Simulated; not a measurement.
# ThTeO (PbFCl-type structure)

The computed numbers are results of PBE, scalar-relativistic (no spin polarisation) in a plane-wave PAW code at 420 eV, Γ-centred 8×8×4 mesh, 0.05 eV Gaussian smearing. The datasets are the program's generated set soft_2.

```
CELL_PARAMETERS angstrom
4.03653 0.00000 0.00000
0.00000 4.03653 0.00000
0.00000 0.00000 9.12560
ATOMIC_POSITIONS crystal
Th 0.50000 0.00000 0.14467
Th 0.00000 0.50000 0.85533
O 0.00000 0.00000 0.00000
O 0.50000 0.50000 0.00000
Te 0.50000 0.00000 0.67516
Te 0.00000 0.50000 0.32484
```

The Crystallography Open Database holds a cell of this formula and space group, from which this one stands far in volume, proportions or bonds. The database's entry of this formula in the relaxed cell's space group, P4/nmm, has axes of 4.117 × 4.117 × 7.529 Å and 21.27 Å³/atom (2012), the relaxed one 4.037 × 4.037 × 9.126 Å and 24.78.

Cell and atoms are those of this level's equilibrium.

The cell has space group P4/nmm (read at 0.01 Å). In it the stress is -0.02, -0.02, 0.00, 0.00, 0.00, 0.00 GPa and the largest force component 0.007 eV/Å. Each change below starts from this cell, without further relaxation. Stress is in GPa, positive in compression, in the order xx, yy, zz, yz, xz, xy; energies are counted from the cell above.

Q: One atom was moved along a Cartesian axis, and these forces appeared. Which atom, and about how far?
```
atom  Fx (eV/Å)      Fy      Fz
 Th1      0.000   0.033   0.007
 Th2      0.000   0.023  -0.010
  O3      0.000  -0.137   0.003
  O4      0.000   0.061   0.001
 Te5      0.000   0.010   0.003
 Te6      0.000   0.009  -0.003
```

A: Atom 3 (O) is moved by 0.02 Å along y; the energy changes by 1.4 meV per cell.

Q: What happens when atom 4 (O) is moved by 0.05 Å along y?

A: The energy changes by 8.6 meV per cell, and the force on it along the shift is -0.343 eV/Å (−F/u = 6.87 eV/Å²). Stress: 0.01, 0.02, 0.02, -0.04, 0.00, 0.00.
| atom | Fx (eV/Å) | Fy | Fz |
| --- | --- | --- | --- |
| Th1 | 0.000 | 0.060 | 0.026 |
| Th2 | 0.000 | 0.083 | -0.003 |
| O3 | 0.000 | 0.151 | -0.005 |
| O4 | 0.000 | -0.343 | -0.017 |
| Te5 | 0.000 | 0.023 | 0.003 |
| Te6 | 0.000 | 0.026 | -0.004 |

Q: What stress follows from an engineering strain of 2 % in xx, atoms carried along?

A: -3.54, -1.32, -1.30, 0.00, 0.00, 0.00 GPa; the energy changes by 33.9 meV per cell. The gap on the mesh goes from 0.74 eV to 0.69 eV.
| atom | Fx (eV/Å) | Fy | Fz |
| --- | --- | --- | --- |
| Th1 | 0.000 | 0.000 | -0.176 |
| Th2 | 0.000 | 0.000 | 0.176 |
| O3 | 0.000 | 0.000 | -0.037 |
| O4 | 0.000 | 0.000 | 0.037 |
| Te5 | 0.000 | 0.000 | 0.111 |
| Te6 | 0.000 | 0.000 | -0.111 |
The change of the stress over the strain gives a clamped-atom stiffness of about 176 GPa for this component, a secant value that lies under the elastic constant in tension and over it in compression, by several per cent for each per cent of strain.
In a harmonic crystal the energy would rise by V(½Cε² − σ₀ε), with σ₀ the stress of the unstrained cell, = 33.0 meV, which matches.

Q: What stress follows from an engineering strain of 3 % in zz, atoms carried along?

A: -1.92, -1.92, -2.94, 0.00, 0.00, 0.00 GPa; the energy changes by 41.0 meV per cell. The gap on the mesh goes from 0.74 eV to 0.73 eV.
| atom | Fx (eV/Å) | Fy | Fz |
| --- | --- | --- | --- |
| Th1 | 0.000 | 0.000 | -0.408 |
| Th2 | 0.000 | 0.000 | 0.408 |
| O3 | 0.000 | 0.000 | 0.000 |
| O4 | 0.000 | 0.000 | 0.000 |
| Te5 | 0.000 | 0.000 | 0.276 |
| Te6 | 0.000 | 0.000 | -0.276 |
The change of the stress over the strain gives a clamped-atom stiffness of about 98 GPa for this component, a secant value that lies under the elastic constant in tension and over it in compression, by several per cent for each per cent of strain.
In a harmonic crystal the energy would rise by V(½Cε² − σ₀ε), with σ₀ the stress of the unstrained cell, = 40.8 meV, which matches.

Q: All atoms and the cell are disturbed at random:
```
CELL_PARAMETERS angstrom
4.04511 0.04513 -0.00988
0.04513 4.01538 -0.01234
-0.02233 -0.02789 9.14056
ATOMIC_POSITIONS crystal
Th 0.53256 0.01122 0.15242
Th 0.01069 0.45478 0.86274
O 0.96863 0.99703 0.01817
O 0.48432 0.55539 0.98388
Te 0.53023 0.97465 0.63807
Te 0.97356 0.50692 0.34472
```
Give the energy change, the stress and the forces.

A: 1070.5 meV per cell; stress 0.64, 0.23, -3.06, -1.46, -0.19, -0.24 GPa. The gap on the mesh goes from 0.74 eV to 0.49 eV.
```
atom  Fx (eV/Å)      Fy      Fz
 Th1     -1.529  -0.361   1.285
 Th2     -0.531   1.037  -1.942
  O3      1.300   0.487  -1.060
  O4      0.520  -1.341   0.753
 Te5     -0.180   0.129   1.738
 Te6      0.420   0.049  -0.774
```

Q: All atoms and the cell are disturbed at random:
```xyz
6
Lattice="4.0642 0.0315 -0.0176 0.0315 4.0130 0.0105 -0.0397 0.0236 9.0713" Properties=species:S:1:pos:R:3 pbc="T T T"
Th    1.9967   -0.0015    1.3099
Th    0.0125    2.0197    7.7352
O     0.0528    0.0387   -0.0238
O     2.0255    2.0001   -0.0169
Te    2.0000    0.0349    6.1644
Te   -0.0236    2.0221    2.9632
```
Give the energy change, the stress and the forces.

A: 65.9 meV per cell; stress -0.20, 1.14, 0.55, -0.22, 0.68, -0.82 GPa. The gap on the mesh goes from 0.74 eV to 0.68 eV.
```tsv
atom	Fx (eV/Å)	Fy	Fz
Th1	0.166	0.145	-0.251
Th2	-0.190	0.075	0.313
O3	-0.375	-0.357	0.172
O4	0.251	0.215	0.197
Te5	0.052	0.011	-0.451
Te6	0.096	-0.090	0.020
```

Kohn–Sham gaps of semilocal functionals lie under measured ones, often by a third or more. For elements this heavy, spin–orbit coupling would shift levels and gaps; it isn't included here. The structure is layered, and this functional has no dispersion term, so the layers' spacing is poorly fixed, often too long, and so is what hangs on it.

The relaxed cell is less a compressed or stretched version of the known ThTeO than a differently bonded one. In the PbFCl type, thorium normally also binds a tellurium of the next slab. Here that contact is far beyond bonding length, leaving Te-terminated slabs that face each other across a gap. This accounts for the c axis of 9.126 Å against 7.529 Å, and the slightly shorter a axis fits stronger bonding to the remaining neighbours. Missing dispersion may contribute, but so may the thorium dataset or relaxation into a separate minimum.

The greater stiffness along xx than along zz reflects the continuous Th–O network within the slab. Even the value of 98 GPa mostly measures the slab itself, because carrying the atoms along stretches its bonds too. The resulting forces pull Th and Te back towards the oxygen plane, so relaxation would shift the strain into the gap and probably soften this direction markedly. These elastic responses therefore shouldn't be carried over to the known, three-dimensionally bonded compound.

Time and hardware: 7 timed runs behind this (PBE single point; inputs of 6 atoms) needed 4.6 to 28 s of wall time each (median 18 s), on 4 threads of Arm Neoverse V2. Launch command: `dft run input.yaml --threads 4 --pin off --max-ram 8192MiB --backend cpu --events-out ev --progress --plain --runs-dir out`. The hosts were shared, so the times are rough. The program was a development build.
